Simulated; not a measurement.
Level of theory: DFT PBE, scalar-relativistic, plane waves, PAW. All cells share a 420 eV cutoff and Γ-centred k meshes spaced at most about 0.3 Å⁻¹ (2π included). No spin polarisation in the final relaxations.

All energies are static (0 K, no zero-point motion). All come from trial cells, and lower structures may exist.

Task: Order these relaxed structures of SnGe2Se3 by energy, lowest first, with the energy over the lowest of them.
A.

```
Sn Ge Se
1.0
    -2.05632    2.05632    8.72299
     2.05632   -2.05632    8.72299
     2.05632    2.05632   -8.72299
Sn Ge Se
1 2 3
Direct
  0.50000 0.50000 0.00000
  0.82918 0.82918 0.00000
  0.17082 0.17082 0.00000
  0.67282 0.67282 0.00000
  0.00000 0.00000 0.00000
  0.32718 0.32718 0.00000
```

B.

```
Sn Ge Se
1.0
     3.70733   -2.03517    0.00000
     3.70733    2.03517    0.00000
    -0.32192    0.00000   10.04344
Sn Ge Se
1 2 3
Direct
  0.99010 0.99010 0.00449
  0.30635 0.30635 0.66320
  0.64034 0.64034 0.34561
  0.02167 0.02167 0.49556
  0.35601 0.35601 0.17669
  0.68971 0.68971 0.81445
```

C.

```
Sn Ge Se
1.0
     4.09186    0.00000    0.00000
    -2.04593    3.54366    0.00000
     0.00000    0.00000   10.07199
Sn Ge Se
1 2 3
Cartesian
  0.0000 0.0000 5.0360
  2.0459 1.1812 8.4768
  0.0000 2.3624 1.5952
  0.0000 2.3624 6.8782
  2.0459 1.1812 3.1938
  0.0000 0.0000 0.0000
```

Result: B (0 meV/atom), C (12 meV/atom), A (25 meV/atom). Forms: B Sn and Ge ordered on rock salt sites, Cm; C Sn and Ge ordered on rock salt sites, P-3m1; A Sn and Ge ordered on rock salt sites, I4/mmm. Counting Ge or Se atoms around Sn (for each partner element, those within 1.25 times its shortest distance or 1.15 times the sum of covalent radii, where it is the nearest in units of that sum or under 1.3): B has Sn 6; C has Sn 6; A has Sn 6.

Cells relaxed within their symmetry can be saddle points. Some candidate types were left out of the draw beforehand, so a known form may be missing.

Time and hardware: 3 of the runs behind this (PBE cell relaxation; inputs of 6 atoms) took 60 s to 2.7 min of wall time each, on one thread of Intel Xeon 6975P-C (Granite Rapids). Launch command: `dft run input.yaml --threads 1 --pin off --max-ram 2560MiB --backend cpu --events-out ev --progress --plain --runs-dir out`. The hosts were shared with other jobs. The program was a development build.
